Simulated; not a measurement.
# The perfect armchair graphene nanoribbon (N = 10, H edges), part 2 of 4

Wanted: the relaxed geometry and the bands of the armchair graphene nanoribbon (N = 10, H edges).

DFT PBE, plane waves, PAW; relaxation of a wire's period (the session's first sound run).

So far. Step 2 (Relaxation of atoms and period): The cell's length comes to 4.291 Å with spin left out.

### Step 3. The wire at its relaxed period

This step: DFT PBE, plane waves, PAW; channels and complex bands of a perfect wire.

At the relaxed period the Bloch states of the perfect wire are found at each energy: those that move forward count the open channels, and those that decay describe how a disturbance dies away inside the wire itself. An energy step of 0.035 eV is under the 0.039 eV that the program asks for its thermal average at 300 K.

input.yaml

```yaml
crystal:
  lattice:
    - [19.921, 0.0, 0.0]
    - [0.0, 7.0, 0.0]
    - [0.0, 0.0, 4.2911854973]
  atoms:
    - { symbol: C, position: [0.222885056, 0.5, 0.007065967] }
    - { symbol: C, position: [0.34513068, 0.5, 0.999824727] }
    - { symbol: C, position: [0.469141577, 0.5, 0.999834278] }
    - { symbol: C, position: [0.592746528, 0.5, 0.000926778] }
    - { symbol: C, position: [0.716606389, 0.5, 0.999012213] }
    - { symbol: C, position: [0.222885056, 0.5, 0.326267367] }
    - { symbol: C, position: [0.34513068, 0.5, 0.333508606] }
    - { symbol: C, position: [0.469141577, 0.5, 0.333499056] }
    - { symbol: C, position: [0.592746528, 0.5, 0.332406555] }
    - { symbol: C, position: [0.716606389, 0.5, 0.33432112] }
    - { symbol: H, position: [0.825190713, 0.5, 0.387040118] }
    - { symbol: H, position: [0.174809287, 0.5, 0.446293216] }
    - { symbol: C, position: [0.283393611, 0.5, 0.499012213] }
    - { symbol: C, position: [0.407253472, 0.5, 0.500926778] }
    - { symbol: C, position: [0.530858423, 0.5, 0.499834278] }
    - { symbol: C, position: [0.65486932, 0.5, 0.499824727] }
    - { symbol: C, position: [0.777114944, 0.5, 0.507065967] }
    - { symbol: C, position: [0.283393611, 0.5, 0.83432112] }
    - { symbol: C, position: [0.407253472, 0.5, 0.832406555] }
    - { symbol: C, position: [0.530858423, 0.5, 0.833499056] }
    - { symbol: C, position: [0.65486932, 0.5, 0.833508606] }
    - { symbol: C, position: [0.777114944, 0.5, 0.826267367] }
    - { symbol: H, position: [0.174809287, 0.5, 0.887040118] }
    - { symbol: H, position: [0.825190713, 0.5, 0.946293216] }
kpoints:
  mp_grid: { grid: [1, 1, 19] }
  band_path: { path: ["Γ", Z], npoints: 50 }
scf:
  occupations: { method: fermi_dirac, width: 0.05 }
hamiltonian:
  xc: pbe
output:
  transmission:
    e_range: [-2, 2]
    de: 0.035
    kmesh: [1, 1]
    reduced_basis: true
    leads: [[0, 0]]
  dos: { e_range: [-5, 4] }
  write_potential: true
  write_density: true
  volumetric_format: npy
  elf: true
```

On the command line:

```bash
$ dft run input.yaml --threads 8 --pin off --max-ram 16384MiB --backend cpu --events-out ev --progress --plain --runs-dir out
```

Numbers of over 12 decimals in the logs are rounded to 6 here.

What it wrote:

```text
[...]
Crystal: 24 atoms, lattice volume = 598.393 Å³
Basis set: ecut = 420 eV, 11743 PW (Γ)
Bands: 66, of which v1, the nominal top of the filled ones, is band 42 counted from 1 (41 counted from 0)
Symmetry: 8 space group operations
[...]
k-points: 10 of 19
[...]
SCF iter   1: F=—  HF=-5082.088066 eV  |F-HF|=—  |Δ(HF+E_count)|=         —  Δρ=2.59e-3  dr2=1.35e-1  ethr=1.77e-3  ⟨swp⟩=10.3  Hψ=4006  notcnv=0  defer=108
[...]
SCF iter   8: F=-5082.058007 eV  HF=-5082.058007 eV  |F-HF|=1.78e-7  |Δ(HF+E_count)|=   2.55e-8  Δρ=3.24e-6  dr2=3.73e-8  ethr=1.19e-10  ⟨swp⟩=25.6  Hψ=4674  notcnv=0
SCF 1 converged in 8 iterations: F = -5082.058007 eV  dr2 = 3.73e-8
[...]
NSCF: frozen V_eff on 51 k-points
transmission: 6 of 6 steps passed
WARN: The output density's exchange-correlation potential varies sharply where the density is thin. Do not read a vacuum level from v_tot or v_xc, or from such a field of the output density. On a cell that repeats whose density bears no net charge and no dipole along the vacuum's axis use v_es (v_loc + v_h of the components); under efield.dipole_correction with no amplitude use v_es + v_field, which holds any externa [...]
Second SCF, for the conductance: iteration 1, dr2 4.639e-8 eV
Second SCF, for the conductance: iteration 2, dr2 1.643e-8 eV
Second SCF, for the conductance: iteration 3, dr2 3.307e-9 eV
transmission: 6 of 6 steps passed
SCF converged after 8 iterations
Free energy (F): -5082.058007 eV
[...]
Internal energy: -5082.058004 eV  (E = F + TS)
E sigma→0 (E₀):  -5082.058006 eV
Entropy (-TS):   -0.000002 eV (-0.000 meV/atom)
Fermi energy:    -0.553864 eV
[...]
--- Band table (eV; the first three rows and the last of 10) ---
  k-point 0: bands = [... 38 lower, -2.5777, -2.1651, -1.2770, -1.1126, 0.0099, 0.1250, 0.8161, 1.0826, ... 20 higher]
  k-point 1: bands = [... 38 lower, -2.5789, -2.2831, -1.4477, -1.2162, 0.1018, 0.2983, 0.9492, 1.2115, ... 20 higher]
  k-point 2: bands = [... 38 lower, -2.5865, -2.5845, -1.8215, -1.4637, 0.3157, 0.6796, 1.2975, 1.4684, ... 20 higher]
  k-point 9: bands = [... 38 lower, -4.1017, -3.8223, -3.1712, -3.0328, 1.3543, 1.5129, 2.4367, 2.7792, ... 20 higher]
--- Transmission ---
  basis      : 1229 plane waves across, 6 finite elements along
  points     : 1, standing for a mesh of 1 x 1
  filling    : by a second SCF (3 iterations) under fermi_dirac of width 0.025852 eV on a mesh of 1 x 1 x 34, whose Fermi level is -0.552180 eV
  energies   : 115 from -2.000000 to 1.990000 eV about the Fermi level, 0.035000 eV apart; the leads are filled to 0.000000 eV, and channels, transmission and decay are at -0.005000 eV
  crystal 0  : C20H4, at the sites [0, 0], period 4.2912 Å: whole cells are its period
    offset         : up to 0.0000 Å between an atom of the period and one for which it stands
    filled         : 0.9 meV over the level at which it is neutral
    channels       : 0.000000e0 a spin
    conductance    : 4.1910e4 S/m² at 300 K; may be off by some 0.0 % by where its bands' edges are placed, 0.0 % from the distance to neutral
    slowest decay  : 0.1034 /Å at (0.0000, 0.0000)
```

Run time: 46 min. Hardware: 8 threads of Arm Neoverse V2, shared host; peak memory 12 GiB; 4.4 h of CPU time.

Reading the cycles: dr2 is the Hartree energy of the density residual (eV), the measure of convergence; HF is the Harris–Foulkes estimate of the energy, which meets the free energy F at convergence.

Numbers from this step:

| Quantity | Value |
| --- | --- |
| channels at the energy nearest the Fermi level, one spin | 0 |
| conductance of the lead as this run defines it | 7.54e-10 G₀ |
| slowest decay in the lead at the energy nearest the Fermi level | 0.1034 Å⁻¹ |
| band gap | 1.122 eV |

The open channels of the lead, one spin by energy, zero at the Fermi level:

```tsv
energy (eV)	open channels of the lead, one spin
-2.000	3
-1.790	3
-1.615	3
-1.405	2
-1.195	2
-0.985	2
-0.810	2
-0.600	1
-0.390	0
-0.215	0
-0.005	0
0.205	0
0.415	0
0.590	1
0.800	2
1.010	2
1.185	2
1.395	3
1.605	3
1.815	6
```

The slowest values at each energy, most degenerate partners merged, listed up to 1.5 1/Å. Table of Im kz of the slowest decaying states by energy, zero at the Fermi level:

```tsv
energy (eV)	decay 1 (Å⁻¹)	decay 2 (Å⁻¹)	decay 3 (Å⁻¹)	decay 4 (Å⁻¹)
-2.000	0.0943	0.248	0.387	0.394
-1.790	0.135	0.393	0.405	0.418
-1.615	0.157	0.419	0.435	0.439
-1.405	0.096	0.178	0.433	0.453
-1.195	0.130	0.192	0.446	0.469
-0.985	0.152	0.203	0.458	0.482
-0.810	0.164	0.209	0.466	0.492
-0.600	0.0593	0.174	0.213	0.476
-0.390	0.0883	0.0885	0.180	0.215
-0.215	0.0996	0.114	0.182	0.214
-0.005	0.103	0.125	0.181	0.211
0.205	0.0976	0.118	0.177	0.205
0.415	0.0805	0.0861	0.169	0.197
0.590	0.0497	0.158	0.188	0.424
0.800	0.141	0.173	0.395	0.511
1.010	0.117	0.155	0.359	0.513
1.185	0.0858	0.134	0.321	0.513
1.395	0.101	0.261	0.513	0.530
1.605	0.0358	0.166	0.514	0.529
1.815	0.496	0.518	0.523	0.527
```

The electronic bands at the labelled points (eV, zero at the Fermi level):

```tsv
point	band 39	band 40	band 41	band 42	band 43	band 44	band 45	band 46
Γ	-2.02	-1.61	-0.72	-0.56	0.56	0.68	1.37	1.64
halfway	-3.16	-2.51	-2.07	-1.82	1.63	1.79	2.51	3.09
Z	-3.41	-3.41	-2.55	-2.55	1.98	1.98	3.16	3.16
```

Valence density in the ca plane at fractional y = 0.500, with atoms of C and H within 0.2 Å of it. It is the smooth field of the valence electrons, not physical close to the nuclei.

Values in e/Å³, 24 rows by 14 columns, each cell a mean:
```
0.0 0.0 0.0 0.0 0.0 0.0 0.0 0.0 0.0 0.0 0.0 0.0 0.0 0.0
0.0 0.0 0.0 0.0 0.0 0.0 0.0 0.0 0.0 0.0 0.0 0.0 0.0 0.0
0.0 0.0 0.0 0.0 0.0 0.0 0.0 0.0 0.0 0.0 0.0 0.0 0.0 0.0
0.3 0.1 0.1 0.1 0.2 0.5 0.4 0.2 0.1 0.1 0.1 0.2 0.4 0.5
0.8 0.3 0.1 0.2 0.6 1.4 1.7 1.3 1.0 0.8 0.9 1.2 1.7 1.7
0.8 0.4 0.3 0.3 0.7 1.4 1.9 1.8 1.7 1.6 1.7 1.7 1.9 1.6
1.8 1.7 1.5 1.6 1.7 1.9 1.6 0.8 0.4 0.3 0.3 0.7 1.4 1.9
1.2 0.8 0.6 0.7 1.1 1.7 1.9 1.4 1.1 0.9 1.0 1.3 1.8 1.8
0.9 0.5 0.3 0.4 0.7 1.4 1.9 1.7 1.5 1.4 1.5 1.6 1.9 1.7
1.8 1.7 1.6 1.7 1.7 1.9 1.6 0.8 0.4 0.2 0.3 0.6 1.4 1.9
1.2 0.8 0.6 0.7 1.1 1.6 1.9 1.4 1.1 0.9 1.0 1.3 1.8 1.8
0.9 0.5 0.3 0.4 0.8 1.5 1.9 1.7 1.5 1.3 1.4 1.6 1.9 1.7
1.8 1.7 1.6 1.7 1.8 1.9 1.6 0.8 0.4 0.2 0.3 0.6 1.4 1.9
1.2 0.7 0.6 0.7 1.0 1.6 1.9 1.5 1.1 1.0 1.1 1.3 1.8 1.8
0.9 0.5 0.4 0.4 0.8 1.5 1.9 1.6 1.5 1.3 1.4 1.6 1.8 1.7
1.8 1.7 1.6 1.7 1.8 1.9 1.6 0.8 0.4 0.2 0.3 0.6 1.4 1.9
1.1 0.7 0.5 0.6 1.0 1.6 1.9 1.5 1.2 1.0 1.1 1.4 1.8 1.8
1.0 0.6 0.4 0.5 0.9 1.5 1.9 1.6 1.4 1.2 1.3 1.5 1.9 1.7
1.8 1.8 1.8 1.8 1.8 1.9 1.5 0.7 0.3 0.2 0.2 0.5 1.2 1.9
1.0 0.6 0.5 0.6 0.8 1.4 1.6 0.8 0.3 0.1 0.2 0.6 1.4 1.6
0.1 0.1 0.0 0.0 0.1 0.2 0.2 0.1 0.1 0.0 0.1 0.1 0.2 0.2
0.0 0.0 0.0 0.0 0.0 0.0 0.0 0.0 0.0 0.0 0.0 0.0 0.0 0.0
0.0 0.0 0.0 0.0 0.0 0.0 0.0 0.0 0.0 0.0 0.0 0.0 0.0 0.0
0.0 0.0 0.0 0.0 0.0 0.0 0.0 0.0 0.0 0.0 0.0 0.0 0.0 0.0
```
Columns run along c (4.3 Å), rows up along a (19.9 Å). Atoms in or near the plane, at fractional coordinates: C at (0.01, 0.22), C at (0.00, 0.35), C at (0.00, 0.47), C at (0.00, 0.59), C at (0.00, 0.72), C at (0.33, 0.22), C at (0.33, 0.35), C at (0.33, 0.47), C at (0.33, 0.59), C at (0.33, 0.72), H at (0.39, 0.83), H at (0.45, 0.17), C at (0.50, 0.28), C at (0.50, 0.41) and more.

Electrostatic potential energy in the ca plane at fractional y = 0.500, with atoms of C and H within 0.2 Å of it. With pseudopotentials it is smooth inside the atoms' cores, unlike the true potential.

Ten even steps from '_' (-69 eV) to '@' (3 eV), each cell a mean:
```
@@@@@@@@@@@@@@@@@@@@@@@@@@@@
@@@@@@@@@@@@@@@@@@@@@@@@@@@@
@@@@@@@@@@@@@@@@@@@@@@@@@@@@
%%@@@@@@@@##%%@@@@@@@@@@%%##
##@@@@@@%%++==++**%%##++==++
%%@@@@@@%%**::..--**==....++
__--##==....==%%@@@@@@%%**..
**##%%%%**++====**%%##++==++
##%%@@@@%%**::..==##++::::++
__--**==__..==%%@@@@@@%%**..
**##%%%%**++====**%%##====++
##%%@@@@%%**--..==##++::::++
__--**==____==%%@@@@@@%%**..
**##%%%%**++====**%%**====++
##%%@@%%%%**--::==##++::::++
__--**==____==%%@@@@@@%%**..
**##%%%%##++==--++%%**==--++
##%%@@%%##**--::==##++::::++
__::**--____++%%@@@@@@@@**::
##%%@@%%##**==##@@@@@@%%++++
@@@@@@@@@@@@%%@@@@@@@@@@@@@@
@@@@@@@@@@@@@@@@@@@@@@@@@@@@
@@@@@@@@@@@@@@@@@@@@@@@@@@@@
@@@@@@@@@@@@@@@@@@@@@@@@@@@@
```
Columns run along c (4.3 Å; values clipped at the 3rd and 97th percentile), rows up along a (19.9 Å). Atoms in or near the plane, at fractional coordinates: C at (0.01, 0.22), C at (0.00, 0.35), C at (0.00, 0.47), C at (0.00, 0.59), C at (0.00, 0.72), C at (0.33, 0.22), C at (0.33, 0.35), C at (0.33, 0.47), C at (0.33, 0.59), C at (0.33, 0.72), H at (0.39, 0.83), H at (0.45, 0.17), C at (0.50, 0.28), C at (0.50, 0.41) and more.

ELF in the ca plane at fractional y = 0.500, with atoms of C and H within 0.2 Å of it. It is the smooth field of the valence electrons, not physical close to the nuclei.

Ten even steps from '_' (0.00 × 1e-1) to '@' (9.87 × 1e-1), each cell a mean:
```
____________________________
____________________________
--______::====..______..==++
@@++__--%%@@@@##::__..**@@@@
@@++__--%%@@@@##++++++**%%@@
**--..::++##**--++%%**--++##
::++%%##--==**++::..::==##++
**======++####++++++++++##%%
**--..::++##**--++%%**--++##
::++%%##--==**++::....==##++
**======++####++++++++++##%%
**--::::++##**--++##**==++##
::++%%##--==**++::....==**++
**==--==++####++++**++++##%%
**--::::++##**==++##**==++##
::++%%##--==**++::....==**++
**==----++####++++**++++**%%
**--::--++##**==++##**==++##
::++%%##::==##**::__..++##++
%%++--==##@@@@@@**__==@@@@@@
**::__..++@@@@%%==__::##@@@@
__________::--..______..::::
____________________________
____________________________
```
Columns run along c (4.3 Å), rows up along a (19.9 Å). Atoms in or near the plane, at fractional coordinates: C at (0.01, 0.22), C at (0.00, 0.35), C at (0.00, 0.47), C at (0.00, 0.59), C at (0.00, 0.72), C at (0.33, 0.22), C at (0.33, 0.35), C at (0.33, 0.47), C at (0.33, 0.59), C at (0.33, 0.72), H at (0.39, 0.83), H at (0.45, 0.17), C at (0.50, 0.28), C at (0.50, 0.41) and more.

By hand: a barrier of this wire, of length L, would pass T ∝ exp(−2κL) at this energy; with κ = 0.103 Å⁻¹ one decade takes ln 10 / (2κ) = 11.1 Å.

At the computed energy nearest the Fermi level there are 0 channels a spin, and the thermal average gives 7.5e-10 G₀; the gap is 1.12 eV.

### Step 4. Levels at the same atoms, level LDA, cutoff 420 eV

This step: DFT LDA, plane waves, PAW; bands of a perfect wire at the PBE geometry.

The atoms stay at the PBE geometry and the functional changes. At fixed atoms LDA and the gradient-corrected functionals usually give like bands; this run checks that. Against the first PBE run of this kind, the mesh along the wire has 14 points against 19.

input.yaml: that of step 3 with these lines changed.

```diff
@@ -31,3 +31,3 @@
 kpoints:
-  mp_grid: { grid: [1, 1, 19] }
+  mp_grid: { grid: [1, 1, 14] }
   band_path: { path: ["Γ", Z], npoints: 50 }
@@ -36,14 +36,2 @@
 hamiltonian:
-  xc: pbe
-output:
-  transmission:
-    e_range: [-2, 2]
-    de: 0.035
-    kmesh: [1, 1]
-    reduced_basis: true
-    leads: [[0, 0]]
-  dos: { e_range: [-5, 4] }
-  write_potential: true
-  write_density: true
-  volumetric_format: npy
-  elf: true
+  xc: lda
```

What it wrote:

```text
[...]
Crystal: 24 atoms, lattice volume = 598.393 Å³
Basis set: ecut = 420 eV, 11743 PW (Γ)
Bands: 66, of which v1, the nominal top of the filled ones, is band 42 counted from 1 (41 counted from 0)
Symmetry: 8 space group operations
[...]
k-points: 8 of 14
[...]
SCF iter   1: F=—  HF=-4920.688367 eV  |F-HF|=—  |Δ(HF+E_count)|=         —  Δρ=4.57e-3  dr2=1.81e-1  ethr=1.77e-3  ⟨swp⟩=10.9  Hψ=3312  notcnv=0  defer=83
[...]
SCF iter   8: F=-4920.652876 eV  HF=-4920.652876 eV  |F-HF|=1.98e-8  |Δ(HF+E_count)|=   1.65e-8  Δρ=3.05e-6  dr2=6.25e-8  ethr=1.19e-10  ⟨swp⟩=24.5  Hψ=3824  notcnv=0
SCF 1 converged in 8 iterations: F = -4920.652876 eV  dr2 = 6.25e-8
[...]
SCF converged after 8 iterations
Free energy (F): -4920.652876 eV
[...]
Internal energy: -4920.652874 eV  (E = F + TS)
E sigma→0 (E₀):  -4920.652875 eV
Entropy (-TS):   -0.000003 eV (-0.000 meV/atom)
Fermi energy:    -0.810077 eV
[...]
--- Band table (eV; the first three rows and the last of 8) ---
  k-point 0: bands = [... 38 lower, -2.8356, -2.4139, -1.5282, -1.3683, -0.2474, -0.1374, 0.5374, 0.7862, ... 20 higher]
  k-point 1: bands = [... 38 lower, -2.8373, -2.6261, -1.8207, -1.5470, -0.0916, 0.1589, 0.7771, 1.0206, ... 20 higher]
  k-point 2: bands = [... 38 lower, -3.1231, -2.8499, -2.3840, -1.9349, 0.2331, 0.7343, 1.1374, 1.3545, ... 20 higher]
  k-point 7: bands = [... 38 lower, -4.2231, -4.2231, -3.3516, -3.3516, 1.1246, 1.1246, 2.3121, 2.3121, ... 20 higher]
```

Run time: 12 s. Hardware: 8 threads; peak memory 2.2 GiB; 93 s of CPU time.

This step gave:

```
band gap : 1.121 eV
```

Electronic bands along the path, in eV, zero at the Fermi level:

```tsv
point	band 39	band 40	band 41	band 42	band 43	band 44	band 45	band 46
Γ	-2.03	-1.60	-0.72	-0.56	0.56	0.67	1.35	1.60
halfway	-3.17	-2.51	-2.07	-1.82	1.61	1.76	2.50	3.06
Z	-3.41	-3.41	-2.54	-2.54	1.93	1.93	3.12	3.12
```

The gap is 1.12 eV, against 1.12 eV under PBE at the relaxed period.

### Step 5. Another level of theory, level PBEsol, cutoff 420 eV

This step: DFT PBEsol, plane waves, PAW; bands of a perfect wire at the PBE geometry.

The atoms stay at the PBE geometry and the functional changes. At fixed atoms LDA and the gradient-corrected functionals usually give like bands; this run checks that. Against the first PBE run of this kind, the mesh along the wire has 14 points against 19.

input.yaml: that of step 4 with these lines changed.

```diff
@@ -36,2 +36,2 @@
 hamiltonian:
-  xc: lda
+  xc: pbesol
```

What it wrote:

```text
[...]
Crystal: 24 atoms, lattice volume = 598.393 Å³
Basis set: ecut = 420 eV, 11743 PW (Γ)
Bands: 66, of which v1, the nominal top of the filled ones, is band 42 counted from 1 (41 counted from 0)
Symmetry: 8 space group operations
[...]
k-points: 8 of 14
[...]
--- Band table (eV; the first three rows and the last of 8) ---
  k-point 0: bands = [... 38 lower, -2.6345, -2.2171, -1.3280, -1.1643, -0.0407, 0.0723, 0.7547, 1.0107, ... 20 higher]
  k-point 1: bands = [... 38 lower, -2.6367, -2.4290, -1.6209, -1.3447, 0.1177, 0.3695, 0.9947, 1.2453, ... 20 higher]
  k-point 2: bands = [... 38 lower, -2.9257, -2.6504, -2.1849, -1.7351, 0.4471, 0.9478, 1.3573, 1.5737, ... 20 higher]
  k-point 7: bands = [... 38 lower, -4.0270, -4.0270, -3.1563, -3.1563, 1.3582, 1.3582, 2.5484, 2.5484, ... 20 higher]
[key lines of the parts left out:]
SCF converged after 8 iterations
Free energy (F): -4995.791136 eV
Fermi energy:    -0.604622 eV
```

Elapsed: 13 s, on 8 threads; peak memory 2.2 GiB; 94 s of CPU time.

The electronic bands at the labelled points (eV, zero at the Fermi level):

```tsv
point	band 39	band 40	band 41	band 42	band 43	band 44	band 45	band 46
Γ	-2.03	-1.61	-0.72	-0.56	0.56	0.68	1.36	1.62
halfway	-3.17	-2.52	-2.08	-1.83	1.63	1.78	2.51	3.08
Z	-3.42	-3.42	-2.55	-2.55	1.96	1.96	3.15	3.15
```

The gap is 1.12 eV, against 1.12 eV under PBE at the relaxed period.

### Step 6. Another level of theory, level r2SCAN, cutoff 500 eV

This step: DFT r2SCAN, plane waves, PAW; bands of a perfect wire at the PBE geometry.

The atoms stay at the PBE geometry and the functional changes. r2SCAN also reads the kinetic-energy density; it often gives larger moments and wider gaps than PBE, at a higher cost. Against the first PBE run of this kind, the cutoff is 500 eV against 420 and the mesh along the wire has 14 points against 19.

input.yaml: that of step 5 with these lines changed.

```diff
@@ -36,2 +36,2 @@
 hamiltonian:
-  xc: pbesol
+  xc: r2scan
```

What it wrote:

```text
[...]
Crystal: 24 atoms, lattice volume = 598.393 Å³
Basis set: ecut = 500 eV, 15183 PW (Γ), exchange–correlation on 600×216×128 points (64 copies of the dense FFT grid, shifted against one another)
Bands: 66, of which v1, the nominal top of the filled ones, is band 42 counted from 1 (41 counted from 0)
Symmetry: 8 space group operations
[...]
k-points: 8 of 14
[...]
--- Band table (eV; the first three rows and the last of 8) ---
  k-point 0: bands = [... 38 lower, -2.7255, -2.2879, -1.3429, -1.1658, 0.0307, 0.1581, 0.8972, 1.1825, ... 20 higher]
  k-point 1: bands = [... 38 lower, -2.7286, -2.5099, -1.6518, -1.3593, 0.2024, 0.4732, 1.1504, 1.4292, ... 20 higher]
  k-point 2: bands = [... 38 lower, -3.0311, -2.7456, -2.2472, -1.7754, 0.5594, 1.0895, 1.5305, 1.7642, ... 20 higher]
  k-point 7: bands = [... 38 lower, -4.1978, -4.1978, -3.2865, -3.2865, 1.5556, 1.5556, 2.8158, 2.8158, ... 20 higher]
[key lines of the parts left out:]
SCF converged after 8 iterations
Free energy (F): -5096.392273 eV
Fermi energy:    -0.569188 eV
```

The job ended after 24 s (8 threads; peak memory 3.5 GiB; 2.7 min of CPU time).

The gap is 1.20 eV, against 1.12 eV under PBE at the relaxed period.

[end of part 2 of 4]

[Logs are printed without paths, hosts, clocks, repeated set-up lines and the standing remarks that a program may print on its own settings, such as how far it seeks lower states.]

[Hosts, paths, dates, database ids (printed as entryN), source tags and the programs' standing remarks are cut or masked in the printed files.]
